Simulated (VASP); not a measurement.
# Settings for MnO: spin and orbital moments with spin-orbit coupling

MnO, Cmc2_1 (no. 36), 4 atoms in the cell. LDA, DFT+U, spin-orbit coupling; PAW potentials Mn_pv, O (LDA set). VASP 6.6.1.

Wanted: orbital moments along the spin within 0.02 muB; sizes of the spin moments within 0.02 muB.

U: 4 eV on Mn d; LDAUTYPE: 2.

POSCAR:
```
MnO
1.0
    1.7339729500     -2.9331454924      0.0000000000
    1.7339729500      2.9331454924      0.0000000000
    0.0000000000      0.0000000000      5.4731596800
Mn O
2 2
Direct
    0.8250481200      0.1749518800      0.9976535200
    0.1749518800      0.8250481200      0.4976535200
    0.8376626400      0.1623373600      0.6159161550
    0.1623373600      0.8376626400      0.1159161550
```

The series start from Symmetry (ISYM): -1; Electronic algorithm: All; Density mixing: linear for magnets; LMAXMIX: 4; Cutoff (eV): 430; k-point spacing (1/Å): 0.45; Smearing width (eV): 0.05. Each series keeps the choices made before it, and each single choice may use up half of a tolerance.

## Symmetry (ISYM)

| Symmetry (ISYM) | Orbital moments along the spin, largest deviation (muB) | Sizes of the spin moments, largest deviation (muB) | SCF iterations | Time (s) |
|---|---|---|---|---|
| -1 | 0.000 | 0.000 | 22 | 63 |
| 2 | 0.000 | 0.000 | 22 | 34 |

Chosen: 2, the fastest of those that stay within half of the tolerance.

## Electronic algorithm

| Electronic algorithm | Orbital moments along the spin, largest deviation (muB) | Sizes of the spin moments, largest deviation (muB) | SCF iterations | Time (s) |
|---|---|---|---|---|
| All | 0.000 | 0.000 | 22 | 34 |
| Normal | 0.000 | 0.000 | 16 | 23 |
| Fast | 0.000 | 0.000 | 16 | 28 |

Chosen: Normal.

## Density mixing

| Density mixing | Orbital moments along the spin, largest deviation (muB) | Sizes of the spin moments, largest deviation (muB) | SCF iterations | Time (s) |
|---|---|---|---|---|
| linear for magnets | 0.000 | 0.000 | 16 | 23 |
| default | 0.000 | 0.000 | 16 | 24 |
| AMIX 0.2, AMIX_MAG 0.8 | 0.000 | 0.000 | 17 | 26 |

Chosen: linear for magnets; no other choice that stays within half of the tolerance saves 30 % of the time.

## LMAXMIX

| LMAXMIX | Orbital moments along the spin, largest deviation (muB) | Sizes of the spin moments, largest deviation (muB) | SCF iterations | Time (s) |
|---|---|---|---|---|
| 4 | 0.000 | 0.000 | 16 | 23 |
| 2 | 0.000 | 0.000 | 17 | 24 |

Chosen: 4.

## Cutoff (eV)

| Cutoff (eV) | Orbital moments along the spin, largest deviation (muB) | Sizes of the spin moments, largest deviation (muB) | SCF iterations |
|---|---|---|---|
| 300 | 0.000 | 0.002 | 16 |
| 360 | 0.000 | 0.001 | 16 |
| 430 | 0.000 | 0.000 | 16 |
| 520 | 0.000 | 0.000 | 16 |
| 600 (reference) | 0.000 | 0.000 | 16 |

Chosen: 300, the loosest value from which every tighter one stays within half of the tolerance.

## k-point spacing (1/Å)

| k-point spacing (1/Å) | Orbital moments along the spin, largest deviation (muB) | Sizes of the spin moments, largest deviation (muB) | SCF iterations | Time (s) |
|---|---|---|---|---|
| 0.6 | 0.000 | 0.004 | 16 | 9.8 |
| 0.45 | 0.000 | 0.001 | 16 | 19 |
| 0.33 | 0.000 | 0.000 | 17 | 46 |
| 0.25 (reference) | 0.000 | 0.000 | 17 | 94 |

Chosen: 0.6.

## Smearing width (eV)

| Smearing width (eV) | Orbital moments along the spin, largest deviation (muB) | Sizes of the spin moments, largest deviation (muB) | SCF iterations | Time (s) |
|---|---|---|---|---|
| 0.2 | 0.000 | 0.003 | 16 | 9.9 |
| 0.1 | 0.000 | 0.000 | 16 | 12 |
| 0.05 | 0.000 | 0.000 | 16 | 9.8 |
| 0.02 (reference) | 0.000 | 0.000 | 16 | 11 |

Chosen: 0.2.

These runs use the 4 × 4 × 2 mesh, and narrower widths need denser meshes.

## All choices together

| Input | Orbital moments along the spin, largest deviation (muB) | Sizes of the spin moments, largest deviation (muB) | Time (s) |
|---|---|---|---|
| chosen settings | 0.000 | 0.004 | 9.9 |
| reference settings throughout | 0.000 | 0.000 | 577 |

The tolerance is met.

Values of the reference run: Orbital moments along the spin: -0.001, -0.001, 0, 0 μB; Sizes of the spin moments: 4.526, 4.526, 0.052, 0.052 μB.

## The input

INCAR:
```
SYSTEM = MnO
PREC = Accurate
ENCUT = 300
EDIFF = 1E-7
NELM = 200
ALGO = Normal
ISMEAR = 0
SIGMA = 0.2
LREAL = .FALSE.
LASPH = .TRUE.
LMAXMIX = 4
LORBIT = 11
LWAVE = .FALSE.
LCHARG = .FALSE.
GGA = CA
VOSKOWN = 1
GGA_COMPAT = .FALSE.
ISYM = 2
LSORBIT = .TRUE.
LORBMOM = .TRUE.
MAGMOM = 0 -5 0 0 5 0 0 0 0 0 0 0
NBANDS = 58
AMIX = 0.2
BMIX = 1E-4
AMIX_MAG = 0.8
BMIX_MAG = 1E-4
LDAU = .TRUE.
LDAUTYPE = 2
LDAUL = 2 -1
LDAUU = 4 0
LDAUJ = 0 0
LDAUPRINT = 1
```

KPOINTS:
```
Automatic mesh
0
Gamma
  4 4 2
  0 0 0
```

Commands:
```
cat potpaw_LDA.64/Mn_pv/POTCAR potpaw_LDA.64/O/POTCAR > POTCAR
mpirun -np 4 vasp_ncl > vasp.out
```

Limits: this is another structure than the stable one of the compound.

The chosen input took VASP 6.6.1 9.9 s on 4 cores (Intel Xeon 6975P-C (Granite Rapids)), a shared host.

## An input that fails: spin-orbit coupling asked of the collinear program

What the run shows: ERROR: Noncollinear calculations require that VASP is compiled without the flag -DNGXhalf and-DNGZhalf. You probably tried to run a noncollinear calculation (LNONCOLLINEAR=T) with the executable vasp_std. Use vasp_ncl ….

Changes against the starting input:
```
- NELM = 200
+ NELM = 60
- vasp_ncl
+ vasp_std
```
